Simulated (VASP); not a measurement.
Runs of VASP 6.6.1 on BiPt. The structure is cubic, space group Fm-3m (No. 225). Conventional cell: a = 5.624 Å, b = 5.624 Å, c = 5.624 Å, α = 90.00°, β = 90.00°, γ = 90.00°. Around Bi (site symmetry m-3m) lie 6 Pt at 2.81 Å. Pt (site symmetry m-3m) has 6 Bi at 2.81 Å as nearest neighbours. The cell was built by a generator and needn't be a form met in nature.

```tsv
task	level	potentials or basis	cell	cutoff (eV)	smearing	optimiser	gap on the mesh (eV)	pressure (GPa)	relaxed volume (Å³/atom)
optical spectrum	TPSS+TS	VASP PAW PBE potentials, release 54 (Bi_d, Pt)	as given	520	tetrahedron	-	none	1.9	-
relaxation of cell and atoms	AM05+D4	VASP PAW PBE potentials, release 64 (Bi_d, Pt)	relaxed	600	gaussian 0.01 eV	FIRE	none	0.0	21.97
single point	r2SCAN+D3(BJ)	VASP PAW PBE potentials, release 64 (Bi_d, Pt)	atoms moved at random, drawn with an rms of 0.1 Å	520	gaussian 0.01 eV	-	none	2.4	-
single point	PBE	VASP PAW PBE potentials, release 64 (Bi_d, Pt)	as given	520	fermi-dirac 0.05 eV	-	none	(a)	-
relaxation of cell and atoms	PBE	VASP PAW PBE potentials, release 64 (Bi_d, Pt)	relaxed	600	methfessel-paxton 0.1 eV	-	none	-0.1	23.66
```

Alike in all rows: no spin polarisation; k mesh 8 × 8 × 8.

Q: Fill in the values left out.

A: (a) 6.8.

Caveats: spin-orbit coupling is left out, which moves the levels of the heavy elements; the PAW data sets were made with another functional, which shifts forces and pressure a little (some runs); pairwise dispersion overbinds metals, which lowers pressure and volume (some runs); atom-pairwise D2, TS and ULG terms overbind metals (some runs); tetrahedron occupations give inexact forces and stress in metals (some runs).

A k mesh can miss the band edges, and the runs leave out spin-orbit coupling on Bi, Pt.

A gap of «none» marks a metal or a gap under the smearing width.

Time and hardware: 5 timed runs behind this (inputs of 2 atoms) took 14 s to 6 min of wall time each (median 1.8 min), on one MPI rank of Intel Xeon 6975P-C (Granite Rapids). Among them: PBE single point, 14 s; PBE cell relaxation, 20 s; AM05+D4 cell relaxation, 1.8 min; r2SCAN+D3(BJ) single point, 6 min. Launch command of the longest: `mpirun -np 1 vasp_std > vasp.out`. Each time covers all that its run computed. The hosts were shared with other jobs, which can slow a run.
